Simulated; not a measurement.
Ge started on a Si site in β-Si3N4, 42 atoms, charge 0 (first site at 0.232, 0.406, 0.417 in fractions of the cell)

All numbers come from an electronic-structure code (PAW, plane waves, no spin–orbit coupling) at the single k point (¼, ¼, ¼) without its symmetry partners. The atoms were relaxed with PBEsol in a fixed cell; other functionals are single points on those atoms unless said otherwise. The valence top and gap of the host come from its small cell on a dense mesh, with the band extrema sought between the mesh points, lined up by the mean potential, PBEsol gap 4.19 eV, HSE06 gap 5.76 eV.

Cell: a = 7.625 Å, b = 7.625 Å, c = 8.731 Å, α = 90.00°, β = 90.00°, γ = 120.00°.

Nearest atoms after relaxation, from the placed atom (for vacancies from the middle of the vacant sites): N at 1.82 Å, N at 1.82 Å, N at 1.82 Å, N at 1.82 Å, Si at 2.93 Å, Si at 2.93 Å, Si at 3.02 Å, N at 3.04 Å.

Chemical potentials μ are those of reference phases of the elements at zero temperature by the same functional (the usual solids, diamond for C, grey Sn, and the molecules H2, N2, O2, F2, Cl2, Br2 and S8).

```
functional  E(defect) − E(host) − Σ nμ + q·E_VBM (eV)  monopole (eV)  alignment (eV)  formation energy at E_F = VBM (eV)  moment (μB)            wall time, shared host
    PBEsol                                       2.58           0.00            0.00                                2.58  0 (no spin)  14 s on NVIDIA H100 (relaxation)
```

(1) Estimate the formation energy and moment that HSE06 gives on these atoms.

All elements are taken at their own reference at once; growth conditions shift these energies, within the limits that competing phases set.

One k point and a cell of this size can leave errors of several tenths of an eV in such numbers.

Answers

(1) 2.62 eV at E_F = VBM, moment 0 (no spin).
